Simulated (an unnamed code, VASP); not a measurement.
## AlN (AlN (110), 16 units) in two plane-wave programs

Aim: how closely do two programs agree when they are given the same cell, functional and k mesh? The cell is taken from a series of runs on this material, whose earlier steps may have relaxed, scaled, displaced or heated it; both programs get it as it stands.

Main program and level: unnamed code; plane waves, with VASP 6.6.1 beside it; PBE.

## (1) Starting point

The cell holds 32 atoms: 16 Al and 16 N. Its edges and angles: a = 3.097 Å, b = 4.380 Å, c = 41.228 Å, α = 90.0°, β = 90.0°, γ = 90.0°. It derives from AlN (zincblende AlN). Vacuum lies along c.

As a file:

```
Al N
1.0
     3.09713    0.00000    0.00000
     0.00000    4.38000    0.00000
     0.00000    0.00000   41.22846
Al N
16 16
Direct
  0.50000 0.54017 0.22090
  0.00000 0.99754 0.25277
  0.50000 0.49795 0.29207
  0.00000 0.99698 0.32955
  0.50000 0.49753 0.36753
  0.00000 0.99742 0.40535
  0.50000 0.49744 0.44322
  0.00000 0.99744 0.48107
  0.50000 0.49744 0.51893
  0.00000 0.99744 0.55678
  0.50000 0.49742 0.59465
  0.00000 0.99753 0.63247
  0.50000 0.49698 0.67045
  0.00000 0.99795 0.70793
  0.50000 0.49754 0.74723
  0.00000 0.04017 0.77910
  0.00000 0.74081 0.21624
  0.50000 0.24500 0.25375
  0.00000 0.74948 0.29170
  0.50000 0.24817 0.32968
  0.00000 0.74853 0.36750
  0.50000 0.24849 0.40536
  0.00000 0.74852 0.44321
  0.50000 0.24852 0.48107
  0.00000 0.74852 0.51893
  0.50000 0.24852 0.55679
  0.00000 0.74849 0.59464
  0.50000 0.24853 0.63250
  0.00000 0.74817 0.67032
  0.50000 0.24948 0.70830
  0.00000 0.74500 0.74625
  0.50000 0.24081 0.78376
```

## (2) the unnamed code: single point, PBE

The unnamed code runs on its default PAW (the set named soft_2) files.

A single point takes one fixed geometry, so differences don't come from the geometry; what else differs is listed under the comparison.

input.yaml

```yaml
crystal:
  lattice:
    - [3.0971277, 0.0, 0.0]
    - [0.0, 4.38, 0.0]
    - [0.0, 0.0, 41.228457762]
  atoms:
    - { symbol: Al, position: [0.5, 0.5401704835, 0.2209039885] }
    - { symbol: "N", position: [0.0, 0.7408071837, 0.2162413489] }
    - { symbol: Al, position: [0.0, -0.0024609407, 0.2527674506] }
    - { symbol: "N", position: [0.5, 0.2450025146, 0.2537502106] }
    - { symbol: Al, position: [0.5, 0.4979549526, 0.2920746695] }
    - { symbol: "N", position: [0.0, 0.7494820091, 0.2916968952] }
    - { symbol: Al, position: [0.0, -0.0030159094, 0.3295494902] }
    - { symbol: "N", position: [0.5, 0.2481739328, 0.329681993] }
    - { symbol: Al, position: [0.5, 0.4975280207, 0.3675293929] }
    - { symbol: "N", position: [0.0, 0.7485326726, 0.3674977889] }
    - { symbol: Al, position: [0.0, -0.002581437, 0.4053517709] }
    - { symbol: "N", position: [0.5, 0.2484925699, 0.4053627321] }
    - { symbol: Al, position: [0.5, 0.4974428249, 0.4432182138] }
    - { symbol: "N", position: [0.0, 0.7485191374, 0.4432143763] }
    - { symbol: Al, position: [0.0, -0.0025635557, 0.4810707668] }
    - { symbol: "N", position: [0.5, 0.2485155224, 0.4810726418] }
    - { symbol: Al, position: [0.5, 0.497436446, 0.5189292334] }
    - { symbol: "N", position: [0.0, 0.7485155226, 0.5189273583] }
    - { symbol: Al, position: [0.0, -0.0025571748, 0.5567817862] }
    - { symbol: "N", position: [0.5, 0.2485191381, 0.5567856238] }
    - { symbol: Al, position: [0.5, 0.497418564, 0.5946482293] }
    - { symbol: "N", position: [0.0, 0.7484925712, 0.5946372678] }
    - { symbol: Al, position: [0.0, -0.0024719774, 0.6324706071] }
    - { symbol: "N", position: [0.5, 0.2485326748, 0.6325022111] }
    - { symbol: Al, position: [0.5, 0.4969840936, 0.6704505098] }
    - { symbol: "N", position: [0.0, 0.7481739353, 0.6703180068] }
    - { symbol: Al, position: [0.0, -0.0020450453, 0.7079253304] }
    - { symbol: "N", position: [0.5, 0.2494820125, 0.7083031049] }
    - { symbol: Al, position: [0.5, 0.4975390626, 0.7472325494] }
    - { symbol: "N", position: [0.0, 0.7450025183, 0.7462497893] }
    - { symbol: Al, position: [0.0, 0.04017049, 0.7790960113] }
    - { symbol: "N", position: [0.5, 0.240807187, 0.7837586512] }
kpoints:
  mp_grid: { grid: [8, 6, 1] }
hamiltonian:
  xc: pbe
scf:
  occupations: { method: fixed }
  convergence: { dr2_threshold: 1.0e-09 }
efield:
  axis: 3
  dipole_correction: true
  ramp_position: 0.97
  ramp_width: 0.06
output:
  eigenvalues: true
  dos: { projected: true, e_range: [-7, 7] }
  write_potential: true
  write_density: true
  volumetric_format: npy
checkpoint:
  write: end16.run
  compress: false
  write_wavefunctions: false
```

The run is started by

```
$ dft run input.yaml --threads 4 --pin off --max-ram 16384MiB --backend cpu --events-out ev --progress --plain --runs-dir out
```

Numbers of over 12 decimals in the logs are rounded to 6 here.

What it wrote:

```text
Engine: dft, aarch64-unknown-linux-gnu
Pseudopotentials: kind: paw
Pseudopotential: Al, paw, valence charge 3, recommended cutoff 420 eV (normal), Al.paw
Pseudopotential: N, paw, valence charge 5, recommended cutoff 420 eV (normal), N.paw
Functional definition: PBE
  parameter kappa = 0.804
  parameter beta = 0.066725
  exchange = pbe_x(kappa = kappa, mu = beta*pi^2/3)
  correlation = pbe_c(beta = beta)
Crystal: 32 atoms, lattice volume = 559.281 Å³
Basis set: ecut = 420 eV, 10877 PW (Γ)
Bands: 96, of which v1, the nominal top of the filled ones, is band 64 counted from 1 (63 counted from 0)
Symmetry: 2 space group operations
k-points: 20 of 48 (time reversal used)
Non-local potential: Al, projectors of the file, l = 0: 2, l = 1: 2, l = 2: 1
Non-local potential: N, projectors of the file, l = 0: 2, l = 1: 2, l = 2: 1
PAW form: soft (Blöchl's): semilocal exchange-correlation on the pseudo side does not see the compensation charge
PAW one-centre angular grid: Al, 110 points (default); XC on 64 Gauss nodes
PAW one-centre angular grid: N, 110 points (default); XC on 64 Gauss nodes
Initial density: superposition of atomic densities (neutral atoms: chi_scale 0, normalization atom), corrected by the library's trained network
Initial wavefunctions: pseudopotential atomic-orbital guess
Functional: x = pbe(κ = 0.804, μ = 0.219515), c = pbe(β = 0.066725)
SCF iter   1: F=—  HF=-14783.521777 eV  |F-HF|=—  |Δ(HF+E_count)|=         —  Δρ=1.42e-3  dr2=9.35e-3  ethr=1.77e-3  p=-0.000 e·Å  D=-2.68e-10 V/Å  ΔV_dip=0.00 eV  dr2_dipole=1.11e-7  V_vac-E_F(+/−)=5.42/5.42 eV  ⟨swp⟩=5.9  Hψ=8001  notcnv=0  defer=599
efield: sawtooth ramp at fractional position 0.9700 (set: `efield.ramp_position`, or a place that a band, a saddle search or an elastic batch's reference lends), width 0.0600; the density the first Hamiltonian is built on has a dipole p = -0.000 e·Å; the dipole correction subtracts the counter field D = -2.68e-10 V/Å, which shifts the + side's vacuum level by +0.00 eV against the − side's; the planar-averaged density in the ramp window peaks in size at 1.4e-6 e/Å³
preconditioner: auto → Resta (q_TF=auto, 2.134 Å⁻¹)  ε∞=3.0  [insulator: Δε(μ)=2.783 eV  Ē_g=12.686 eV  n_scr=88 (ndim 8)  ℏωp=17.8 eV  f_vac=0.363  ε∞_Penn≈3.0  vacuum switching on, ρ_ref=1.2e-2 e/Å³]
SCF iter   2: F=—  HF=-14783.527313 eV  |F-HF|=—  |Δ(HF+E_count)|=   5.54e-3  Δρ=7.04e-4  dr2=1.79e-3  ethr=7.31e-6  p=0.000 e·Å  D=4.52e-5 V/Å  ΔV_dip=-0.00 eV  dr2_dipole=6.84e-8  V_vac-E_F(+/−)=5.55/5.56 eV  ⟨swp⟩=3.7  Hψ=4313  notcnv=0  defer=600
density mixer auto → msr1: gapped (density of states about μ 0.01 of a free-electron gas's, 88 screened modes)
SCF iter   3: F=—  HF=-14783.528572 eV  |F-HF|=—  |Δ(HF+E_count)|=   1.26e-3  Δρ=2.63e-4  dr2=4.05e-4  ethr=1.40e-6  p=-0.000 e·Å  D=-2.46e-5 V/Å  ΔV_dip=0.00 eV  dr2_dipole=2.29e-8  V_vac-E_F(+/−)=5.63/5.63 eV  ⟨swp⟩=3.1  Hψ=2516  notcnv=0  defer=600
SCF iter   4: F=—  HF=-14783.528661 eV  |F-HF|=—  |Δ(HF+E_count)|=   8.98e-5  Δρ=7.82e-5  dr2=4.91e-5  ethr=3.16e-7  p=-0.000 e·Å  D=-1.23e-5 V/Å  ΔV_dip=0.00 eV  dr2_dipole=5.69e-9  V_vac-E_F(+/−)=5.66/5.66 eV  ⟨swp⟩=2.5  Hψ=2567  notcnv=0  defer=599
SCF iter   5: F=—  HF=-14783.528658 eV  |F-HF|=—  |Δ(HF+E_count)|=   3.79e-6  Δρ=2.96e-5  dr2=5.34e-6  ethr=3.83e-8  p=-0.000 e·Å  D=-1.20e-6 V/Å  ΔV_dip=0.00 eV  dr2_dipole=2.97e-11  V_vac-E_F(+/−)=5.67/5.67 eV  ⟨swp⟩=2.0  Hψ=2549  notcnv=0  defer=591
SCF iter   6: F=—  HF=-14783.528819 eV  |F-HF|=—  |Δ(HF+E_count)|=   1.62e-4  Δρ=1.40e-5  dr2=1.11e-6  ethr=4.17e-9  p=0.000 e·Å  D=1.93e-7 V/Å  ΔV_dip=-0.00 eV  dr2_dipole=2.95e-12  V_vac-E_F(+/−)=5.67/5.67 eV  ⟨swp⟩=2.0  Hψ=2978  notcnv=0  defer=575
SCF iter   7: F=—  HF=-14783.528819 eV  |F-HF|=—  |Δ(HF+E_count)|=   1.88e-7  Δρ=3.93e-6  dr2=9.66e-8  ethr=8.69e-10  p=-0.000 e·Å  D=-5.79e-8 V/Å  ΔV_dip=0.00 eV  dr2_dipole=1.58e-13  V_vac-E_F(+/−)=5.67/5.67 eV  ⟨swp⟩=2.0  Hψ=2618  notcnv=0  defer=575
SCF iter   8: F=—  HF=-14783.528819 eV  |F-HF|=—  |Δ(HF+E_count)|=   5.03e-8  Δρ=1.42e-6  dr2=8.87e-9  ethr=7.55e-11  p=0.000 e·Å  D=8.04e-8 V/Å  ΔV_dip=-0.00 eV  dr2_dipole=4.57e-13  V_vac-E_F(+/−)=5.67/5.67 eV  ⟨swp⟩=2.8  Hψ=3265  notcnv=0  defer=575
SCF iter   9: F=—  HF=-14783.528819 eV  |F-HF|=—  |Δ(HF+E_count)|=   8.76e-9  Δρ=5.79e-7  dr2=1.83e-9  ethr=6.93e-12  p=0.000 e·Å  D=1.23e-8 V/Å  ΔV_dip=-0.00 eV  dr2_dipole=1.54e-13  V_vac-E_F(+/−)=5.67/5.67 eV  ⟨swp⟩=2.0  Hψ=2630  notcnv=0  defer=575
SCF iter  10: F=-14783.528819 eV  HF=-14783.528819 eV  |F-HF|=5.64e-11  |Δ(HF+E_count)|=   1.10e-9  Δρ=1.02e-7  dr2=6.31e-11  ethr=1.00e-12  p=0.000 e·Å  D=7.99e-8 V/Å  ΔV_dip=-0.00 eV  dr2_dipole=4.64e-14  V_vac-E_F(+/−)=5.67/5.67 eV  ⟨swp⟩=29.9  Hψ=15701  notcnv=0
SCF 1 converged in 10 iterations: F = -14783.528819 eV  dr2 = 6.31e-11
  greatest PAW one-centre occupation: 0.794 electrons in one spin orbital (limit 2), on the N atom at site 31 (counted from 0), in its partial waves of l = 0
WARN: The output density's exchange-correlation potential varies sharply where the density is thin. Do not read a vacuum level from v_tot or v_xc, or from such a field of the output density. On a cell that repeats whose density bears no net charge and no dipole along the vacuum's axis use v_es (v_loc + v_h of the components); under efield.dipole_correction with no amplitude use v_es + v_field, which holds any externa [...]
SCF converged after 10 iterations
Free energy (F): -14783.528819 eV
Harris-Foulkes:  -14783.528819 eV  (|F-HF|=5.64e-11)
Internal energy: -14783.528819 eV  (E = F + TS)
E sigma→0 (E₀):  -14783.528819 eV
Fermi energy:    2.179638 eV
Dipole field:    D = -0.000000 V/Å  (p = -0.000000 e·Å, saw-weighted, corrected)
Work function:   Φ+ = 5.6707 eV   Φ− = 5.6707 eV
Levels:          The Fermi level and band energies are counted from a zero that moves with the ramp; work functions are not
--- Per-component energies (eV) ---
  E_band       = -414.794623
  E_kinetic    = 2534.781812
  E_local      = -121040.059015  (includes V_loc(G=0)·N_el)
  E_nonlocal   = 887.735206
  E_hartree    = 59646.456417
  E_xc         = -1623.519882
  E_vxc        = -1719.378224  (∫ρ·V_xc dr)
  E_paw        = -9521.291601  (= ΣΔE_a)
  E_vpaw       = -370.789788  (= ΣTr[D̂ρ^β])
  E_aug_tail   = 0.001557  (compensation charges beyond the density's cutoff)
  E_efield     = 0.000000  (sawtooth field / dipole correction)
  E_vefield    = 0.000000  (∫n·V_field dr)
  E_ewald      = 54332.366686
  E_smearing   = -0.000000  (= −TS)
  E_closure    = 0.000000  (closes the sum)
  Σ components = -14783.528819   (vs F -14783.528819, Δ=0.00e0)
--- Band table (eV; the first three rows and the last of 20) ---
  k-point 0: bands = [... 60 lower, 1.7009, 1.7054, 1.8957, 1.9063, 4.9810, 4.9961, 5.1253, 5.4718, ... 28 higher]
  k-point 1: bands = [... 60 lower, 1.5700, 1.5712, 1.8657, 1.8696, 5.3589, 5.3640, 5.5257, 5.8443, ... 28 higher]
  k-point 2: bands = [... 60 lower, 1.3531, 1.3696, 1.8695, 1.8697, 5.8776, 5.8786, 6.5695, 6.8338, ... 28 higher]
  k-point 19: bands = [... 60 lower, 1.1907, 1.1907, 2.1796, 2.1796, 6.4502, 6.4502, 7.7428, 7.7428, ... 28 higher]
```

It took 67 s on 4 threads of Arm Neoverse V1, shared host; peak memory 2 GiB.

## (3) VASP: single point, PBE

The same cell, functional and mesh now go to VASP, with its own data sets.

Lines of VASP's logs that name or quote its potential files are left out.

INCAR

```
SYSTEM = AlN
PREC = Accurate
ENCUT = 520
EDIFF = 1E-06
NELM = 120
ISMEAR = 0
SIGMA = 0.01
LREAL = Auto
ALGO = Normal
GGA = PE
NBANDS = 88
LORBIT = 11
LWAVE = .FALSE.
LCHARG = .FALSE.
ISIF = 2
LDIPOL = .TRUE.
IDIPOL = 3
DIPOL = 0.5 0.5 0.5
LVHAR = .TRUE.
LASPH = .TRUE.
GGA_COMPAT = .FALSE.
EFERMI = MIDGAP
NELMDL = -8
KPAR = 4
```

POSCAR

```
AlN
1.0
    3.0971277000      0.0000000000      0.0000000000
    0.0000000000      4.3800000000      0.0000000000
    0.0000000000      0.0000000000     41.2284577620
Al N
16 16
Direct
    0.5000000000      0.5401704867      0.2209039885
    0.0000000000      0.9975390610      0.2527674505
    0.5000000000      0.4979549536      0.2920746694
    0.0000000000      0.9969840921      0.3295494901
    0.5000000000      0.4975280217      0.3675293928
    0.0000000000      0.9974185635      0.4053517707
    0.5000000000      0.4974428250      0.4432182137
    0.0000000000      0.9974364452      0.4810707666
    0.5000000000      0.4974364451      0.5189292332
    0.0000000000      0.9974428250      0.5567817861
    0.5000000000      0.4974185635      0.5946482291
    0.0000000000      0.9975280216      0.6324706070
    0.5000000000      0.4969840921      0.6704505097
    0.0000000000      0.9979549536      0.7079253303
    0.5000000000      0.4975390610      0.7472325493
    0.0000000000      0.0401704867      0.7790960113
    0.0000000000      0.7408071854      0.2162413487
    0.5000000000      0.2450025164      0.2537502105
    0.0000000000      0.7494820108      0.2916968950
    0.5000000000      0.2481739341      0.3296819930
    0.0000000000      0.7485326737      0.3674977888
    0.5000000000      0.2484925705      0.4053627320
    0.0000000000      0.7485191378      0.4432143761
    0.5000000000      0.2485155225      0.4810726416
    0.0000000000      0.7485155225      0.5189273581
    0.5000000000      0.2485191378      0.5567856236
    0.0000000000      0.7484925706      0.5946372677
    0.5000000000      0.2485326737      0.6325022110
    0.0000000000      0.7481739340      0.6703180068
    0.5000000000      0.2494820108      0.7083031047
    0.0000000000      0.7450025164      0.7462497892
    0.5000000000      0.2408071853      0.7837586510
```

KPOINTS

```
Automatic mesh
0
Gamma
8 6 1
0 0 0
```

The projector-augmented-wave data sets are Al and N (PBE family, release 64).

The run is started by

```
$ mpirun -np 4 vasp_std
```

What it wrote:

```text
[banner, memory and clock lines left out]
running    4 mpi-ranks, on    1 nodes
[...]
LDA part: xc-table for (Slater+PW92), standard interpolation
 POSCAR, INCAR and KPOINTS ok, starting setup
[...]
entering main loop
       N       E                     dE             d eps       ncg     rms          rms(c)
DAV:   1     0.780410684936E+03    0.78041E+03   -0.55762E+04  3576   0.124E+03
DAV:   2    -0.154718095405E+03   -0.93513E+03   -0.88951E+03  4648   0.277E+02
DAV:   3    -0.270102888252E+03   -0.11538E+03   -0.11403E+03  4408   0.989E+01
DAV:   4    -0.274105657156E+03   -0.40028E+01   -0.39921E+01  4224   0.217E+01
[...]
DAV:  29    -0.233701679027E+03   -0.71239E-05   -0.20955E-07  2640   0.120E-03    0.397E-04
DAV:  30    -0.233701680035E+03   -0.10078E-05   -0.44172E-08  2792   0.709E-04    0.474E-04
DAV:  31    -0.233701680518E+03   -0.48360E-06   -0.13426E-08  2496   0.331E-04
   1 F= -.23370168E+03 E0= -.23370168E+03  d E =0.000000E+00
```

From OUTCAR (step 3):

```text
  Total        8.2735074      3.3426892     -0.5802299      0.0000000      0.0000000      0.0000000
  in kB       23.7011778      9.5758265     -1.6621890      0.0000000      0.0000000      0.0000000
  external PRESSURE =      10.5382718 kB  Pullay stress =       0.0000000 kB

 POSITION                                       TOTAL-FORCE (eV/Angst)
 -----------------------------------------------------------------------------------
      1.54856      2.36595      9.10753         0.000000      0.003441      0.015698
      0.00000      4.36922     10.42121         0.000000     -0.002348     -0.001889
      1.54856      2.18104     12.04179         0.000000      0.000065     -0.001405
      0.00000      4.36679     13.58682         0.000000      0.001558     -0.001098
      1.54856      2.17917     15.15267         0.000000     -0.000417      0.000062
      0.00000      4.36869     16.71203         0.000000      0.000140     -0.000008
      1.54856      2.17880     18.27320         0.000000     -0.000704     -0.001970
      0.00000      4.36877     19.83381         0.000000     -0.003607     -0.001908
      1.54856      2.17877     21.39465         0.000000     -0.003607      0.001908
      0.00000      4.36880     22.95525         0.000000     -0.000704      0.001970
      1.54856      2.17869     24.51643         0.000000      0.000140      0.000008
      0.00000      4.36917     26.07579         0.000000     -0.000417     -0.000062
      1.54856      2.17679     27.64164         0.000000      0.001558      0.001098
      0.00000      4.37104     29.18667         0.000000      0.000065      0.001405
[...]
-----------------------------------------------------------------------------------
    total drift:                                0.000000     -0.032041      0.000109

  FREE ENERGIE OF THE ION-ELECTRON SYSTEM (eV)
  ---------------------------------------------------
  free  energy   TOTEN  =      -233.7016805184 eV

  energy  without entropy=     -233.7016805184  energy(sigma->0) =     -233.70168052

[... 3 further parts left out ...]
[key lines of the parts left out:]
E-fermi :   2.9850
```

## (4) Comparison

Known differences besides the potentials themselves: fixed occupations in the unnamed code, narrow Gaussian smearing in VASP; the cutoff is 420 eV in the unnamed code and 520 eV in VASP (PREC = Accurate, projectors in real space). Total energies have different zeros and are not compared.

The two programs side by side:

| quantity | unnamed code | VASP | difference |
| --- | --- | --- | --- |
| gap on the k mesh (eV) | 2.801 | 2.796 | +0.005 |

A gap on the mesh is an upper bound, since the band edges may lie between its points. Where the cell holds vacuum, a pressure given here is an average over it and none of the material.

## (5) Results

- difference in gap on the k mesh (single point, PBE): 0.0053 eV

What this shows: The difference in gap on the k mesh is 0.0053 eV (single point, PBE), within the 0.08 eV picked in this series as the mark of a large difference. 2 further pairs of this series are not shown here. How closely two codes agree says nothing of how well the functional describes the real material.

[Lines on the potential files, build, host, timing and source positions are cut from VASP's logs without a mark.]

[Logs are printed without paths, hosts, clocks, repeated set-up lines and the standing remarks that a program may print on its own settings, such as how far it seeks lower states.]

[Hosts, paths, dates, database ids (printed as entryN), source tags and the programs' standing remarks are cut or masked in the printed files.]

[VASP runs that did not converge can be left out without a line of their own.]
